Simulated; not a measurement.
Computed with an electronic-structure code, DFT PBE, scalar-relativistic, plane waves, PAW. All cells share a 420 eV cutoff and Γ-centred k meshes spaced at most about 0.3 Å⁻¹ (about 0.25 or finer for metals, 2π included). No spin polarisation.

Temperature and zero-point effects are left out.

Question: Which of these relaxed structures of Ga2GeO2 is the lowest in energy?
A.

```xyz
5
Lattice="3.8166 0.0000 0.0000 0.0000 3.8166 0.0000 0.0000 0.0000 5.7715" Properties=species:S:1:pos:R:3 pbc="T T T"
Ga    1.9083    0.0000    0.9119
Ga    0.0000    1.9083    0.9119
Ge    1.9083    1.9083    4.0101
O     1.9083    0.0000    4.7756
O     0.0000    1.9083    4.7756
```

B.

```xyz
5
Lattice="4.3557 0.0000 0.0000 -2.1778 3.7721 0.0000 0.0000 0.0000 6.7369" Properties=species:S:1:pos:R:3 pbc="T T T"
Ga    0.0000    2.5147    3.3684
Ga    2.1778    1.2574    3.3684
Ge    0.0000    0.0000    0.0000
O     0.0000    0.0000    4.9836
O     0.0000    0.0000    1.7532
```

Answer: A. The other, B, lies 0.46 eV/atom higher. Forms: A P4mm; B P6/mmm. Counting O atoms around Ga and Ge (those within 1.25 times the shortest such distance or 1.15 times the sum of covalent radii; the shortest distance is added where it is long for a bond): A has Ga 1, Ge 4; B has Ga 6 from 3.0 Å, Ge 2. Both come from invented guesses. The lowest form computed isn't among them: it has space group P-3m1 (No. 164), 15.0 Å³/atom and lies 0.37 eV/atom below the best shown.

No dispersion correction is applied, so the spacing and binding between layers, chains or molecules are poorly described (P4mm, P6/mmm), and this can change margins and order among such cells. Cells relaxed within their symmetry can be saddle points. Some candidate types were left out of the draw beforehand, so a known form may be missing.
